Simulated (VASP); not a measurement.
# From one sheet to two: 1T-MgI2 monolayer, part 7 of 9

Aim: relax 1T-MgI2 monolayer, place its levels against the vacuum, then find how two sheets stack and bind.

VASP 6.6.1, plane waves and PAW; the level of theory is named at each step.

So far. Step 10 (A rigid stacking): Energy at zero smearing: -112.49011 eV.

## (11) A rigid stacking

Level of this step: r2SCAN with rVV10; plane waves and PAW (Mg, I) (VASP).

File INCAR:

```
SYSTEM = MgI2
PREC = Normal
ENCUT = 350
EDIFF = 1E-05
NELM = 120
ISMEAR = 0
SIGMA = 0.03
LREAL = .FALSE.
ALGO = Normal
METAGGA = R2SCAN
LUSE_VDW = .TRUE.
IVDW_NL = 2
BPARAM = 11.95
CPARAM = 0.0093
LASPH = .TRUE.
NBANDS = 22
LORBIT = 11
LWAVE = .FALSE.
LCHARG = .FALSE.
KPAR = 4
IDIPOL = 3
LDIPOL = .TRUE.
DIPOL = 0.5 0.5 0.5
```

File POSCAR:

```
MgI2
1.0
    4.1565879362      0.0000000000      0.0000000000
   -2.0782939681      3.5997107458      0.0000000000
    0.0000000000      0.0000000000     26.7751865576
Mg I
2 4
Direct
    0.0000000000      0.0000000000      0.3797843400
    0.0000000000      0.0000000000      0.6202156600
    0.3333333300      0.6666666700      0.3174581100
    0.6666666700      0.3333333300      0.4421105800
    0.6666666700      0.3333333300      0.5578894200
    0.3333333300      0.6666666700      0.6825418900
```

File KPOINTS:

```
Automatic mesh
0
Gamma
9 9 1
0 0 0
```

The projector-augmented-wave data sets are Mg and I (PBE family, release 64).

Started as:

```console
$ mpirun -np 4 vasp_std
```

Output:

```text
[... set-up lines as in an earlier step ...]
 entering main loop
       N       E                     dE             d eps       ncg     rms          rms(c)
Total rVV10 correction in eV:      1.1892360    48.5328824
Total rVV10 correction in eV:      1.1892360    48.5328824
Total rVV10 correction in eV:      1.1892360    48.5328824
Total rVV10 correction in eV:      1.1892360    48.5328824
DAV:   1     0.949134955873E+02    0.94913E+02   -0.84752E+03   528   0.787E+02
DAV:   2    -0.916531957458E+02   -0.18657E+03   -0.17756E+03   780   0.159E+02
DAV:   3    -0.115892973820E+03   -0.24240E+02   -0.24081E+02   648   0.637E+01
DAV:   4    -0.116798501165E+03   -0.90553E+00   -0.90466E+00   748   0.153E+01
DAV:   5    -0.116815414817E+03   -0.16914E-01   -0.16912E-01   704   0.239E+00    0.730E+00
Total rVV10 correction in eV:      1.2070113    48.5329843
Total rVV10 correction in eV:      1.2070113    48.5329843
Total rVV10 correction in eV:      1.2070113    48.5329843
Total rVV10 correction in eV:      1.2070113    48.5329843
[...]
Total rVV10 correction in eV:      1.2396831    48.5328634
DAV:  15    -0.111771954032E+03   -0.16919E-04   -0.90366E-07   474   0.584E-03    0.186E-03
Total rVV10 correction in eV:      1.2397141    48.5328694
Total rVV10 correction in eV:      1.2397141    48.5328694
Total rVV10 correction in eV:      1.2397141    48.5328694
Total rVV10 correction in eV:      1.2397141    48.5328694
DAV:  16    -0.111772040918E+03   -0.86886E-04   -0.11045E-05   508   0.128E-02    0.522E-03
Total rVV10 correction in eV:      1.2397096    48.5328708
Total rVV10 correction in eV:      1.2397096    48.5328708
Total rVV10 correction in eV:      1.2397096    48.5328708
Total rVV10 correction in eV:      1.2397096    48.5328708
DAV:  17    -0.111772046242E+03   -0.53236E-05   -0.67608E-07   474   0.487E-03
Total rVV10 correction in eV:      1.2396784    48.5328822
Total rVV10 correction in eV:      1.2396784    48.5328822
Total rVV10 correction in eV:      1.2396784    48.5328822
Total rVV10 correction in eV:      1.2396784    48.5328822
Total rVV10 correction in eV:      1.2396881    48.5328756
Total rVV10 correction in eV:      1.2396881    48.5328756
Total rVV10 correction in eV:      1.2396881    48.5328756
Total rVV10 correction in eV:      1.2396881    48.5328756
   1 F= -.11177205E+03 E0= -.11177205E+03  d E =-.317891E-20
```

Run time: 2.1 min. Hardware: 4 MPI ranks of AMD EPYC 7R43, shared host; peak memory 1.7 GiB; 8.5 min of CPU time.

From OUTCAR (step 11):

```text
  Total       -0.2692579     -0.2692579      7.7183546      0.0000000      0.0000000      0.0000000
  in kB       -1.0768171     -1.0768171     30.8672703      0.0000000      0.0000000      0.0000000
  external PRESSURE =       9.5712120 kB  Pullay stress =       0.0000000 kB

 POSITION                                       TOTAL-FORCE (eV/Angst)
 -----------------------------------------------------------------------------------
      0.00000      0.00000     10.16880        -0.000000      0.000000     -0.194772
      0.00000      0.00000     16.60639        -0.000000      0.000000      0.194772
     -0.00000      2.39981      8.50000         0.000000      0.000000     -0.007011
      2.07829      1.19990     11.83759         0.000000     -0.000000     -2.089574
      2.07829      1.19990     14.93759         0.000000     -0.000000      2.089574
     -0.00000      2.39981     18.27519         0.000000      0.000000      0.007011
 -----------------------------------------------------------------------------------
    total drift:                               -0.000016      0.000009     -0.000000

  FREE ENERGIE OF THE ION-ELECTRON SYSTEM (eV)
  ---------------------------------------------------
  free  energy   TOTEN  =      -111.7720462417 eV

  energy  without entropy=     -111.7720462417  energy(sigma->0) =     -111.77204624

[... 2 parts as in an earlier step ...]

[... 1 further part left out ...]
[key lines of the parts left out:]
E-fermi :  -1.5675
```

Energy at zero smearing: -111.77205 eV.

## (12) A rigid stacking

INCAR is that of step 11.

File POSCAR:

```
MgI2
1.0
    4.1565879362      0.0000000000      0.0000000000
   -2.0782939681      3.5997107458      0.0000000000
    0.0000000000      0.0000000000     26.7751865576
Mg I
2 4
Direct
    0.0000000000      0.0000000000      0.3797843400
    0.3333333300      0.6666666700      0.6202156600
    0.3333333300      0.6666666700      0.3174581100
    0.6666666700      0.3333333300      0.4421105800
    0.0000000000      1.0000000000      0.5578894200
    0.6666666700      0.3333333300      0.6825418900
```

KPOINTS is that of step 11.

Started as:

```console
$ mpirun -np 4 vasp_std
```

Output:

```text
[... set-up lines as in an earlier step ...]
 entering main loop
       N       E                     dE             d eps       ncg     rms          rms(c)
Total rVV10 correction in eV:      1.1839721    48.5328772
Total rVV10 correction in eV:      1.1839721    48.5328772
Total rVV10 correction in eV:      1.1839721    48.5328772
Total rVV10 correction in eV:      1.1839721    48.5328772
DAV:   1     0.943004203678E+02    0.94300E+02   -0.84847E+03   528   0.787E+02
DAV:   2    -0.927870203428E+02   -0.18709E+03   -0.18021E+03   810   0.158E+02
DAV:   3    -0.116576353039E+03   -0.23789E+02   -0.23675E+02   660   0.635E+01
DAV:   4    -0.117449233026E+03   -0.87288E+00   -0.87247E+00   748   0.152E+01
DAV:   5    -0.117462091470E+03   -0.12858E-01   -0.12858E-01   664   0.220E+00    0.633E+00
Total rVV10 correction in eV:      1.2009499    48.5330101
Total rVV10 correction in eV:      1.2009499    48.5330101
Total rVV10 correction in eV:      1.2009499    48.5330101
Total rVV10 correction in eV:      1.2009499    48.5330101
[...]
Total rVV10 correction in eV:      1.2314835    48.5328636
DAV:  16    -0.112495474682E+03   -0.31668E-04   -0.19469E-06   438   0.796E-03    0.228E-03
Total rVV10 correction in eV:      1.2314857    48.5328675
Total rVV10 correction in eV:      1.2314857    48.5328675
Total rVV10 correction in eV:      1.2314857    48.5328675
Total rVV10 correction in eV:      1.2314857    48.5328675
DAV:  17    -0.112495488803E+03   -0.14121E-04   -0.29849E-06   452   0.811E-03    0.176E-03
Total rVV10 correction in eV:      1.2314840    48.5328683
Total rVV10 correction in eV:      1.2314840    48.5328683
Total rVV10 correction in eV:      1.2314840    48.5328683
Total rVV10 correction in eV:      1.2314840    48.5328683
DAV:  18    -0.112495489535E+03   -0.73236E-06   -0.33696E-07   408   0.329E-03
Total rVV10 correction in eV:      1.2314640    48.5328778
Total rVV10 correction in eV:      1.2314640    48.5328778
Total rVV10 correction in eV:      1.2314640    48.5328778
Total rVV10 correction in eV:      1.2314640    48.5328778
Total rVV10 correction in eV:      1.2314798    48.5328696
Total rVV10 correction in eV:      1.2314798    48.5328696
Total rVV10 correction in eV:      1.2314798    48.5328696
Total rVV10 correction in eV:      1.2314798    48.5328696
   1 F= -.11249549E+03 E0= -.11249549E+03  d E =-.543048E-16
```

Run time: 2.2 min. Hardware: 4 MPI ranks; peak memory 1.7 GiB.

From OUTCAR (step 12):

```text
  Total        0.1551382      0.1551382      0.9782114     -0.0000000      0.0000000      0.0000000
  in kB        0.6204291      0.6204291      3.9120666     -0.0000000      0.0000000      0.0000000
  external PRESSURE =       1.7176416 kB  Pullay stress =       0.0000000 kB

 POSITION                                       TOTAL-FORCE (eV/Angst)
 -----------------------------------------------------------------------------------
      0.00000      0.00000     10.16880         0.000000     -0.000000     -0.040944
     -0.00000      2.39981     16.60639        -0.000000      0.000000      0.029961
     -0.00000      2.39981      8.50000        -0.000000     -0.000000      0.005582
      2.07829      1.19990     11.83759        -0.000000      0.000000     -0.280295
      0.00000      0.00000     14.93759         0.000000      0.000000      0.289540
      2.07829      1.19990     18.27519         0.000000      0.000000     -0.003844
 -----------------------------------------------------------------------------------
    total drift:                               -0.000023      0.000017     -0.000460

  FREE ENERGIE OF THE ION-ELECTRON SYSTEM (eV)
  ---------------------------------------------------
  free  energy   TOTEN  =      -112.4954895352 eV

  energy  without entropy=     -112.4954895352  energy(sigma->0) =     -112.49548954

[... 2 parts as in an earlier step ...]

[... 1 further part left out ...]
[key lines of the parts left out:]
E-fermi :  -2.0975
```

Energy at zero smearing: -112.49549 eV.

(Part 7 of 9 ends here.)

[Lines on the potential files, build, host, timing and source positions are cut from VASP's logs without a mark.]

[Logs are printed without paths, hosts, clocks, repeated set-up lines and the standing remarks that a program may print on its own settings, such as how far it seeks lower states.]

[Hosts, paths, dates, database ids (printed as entryN), source tags and the programs' standing remarks are cut or masked in the printed files.]

[Runs that stopped without an error message from VASP are left out.]

[In band tables of VASP the shares of atoms and orbitals are scaled to a sum of 1 inside the atoms' spheres.]
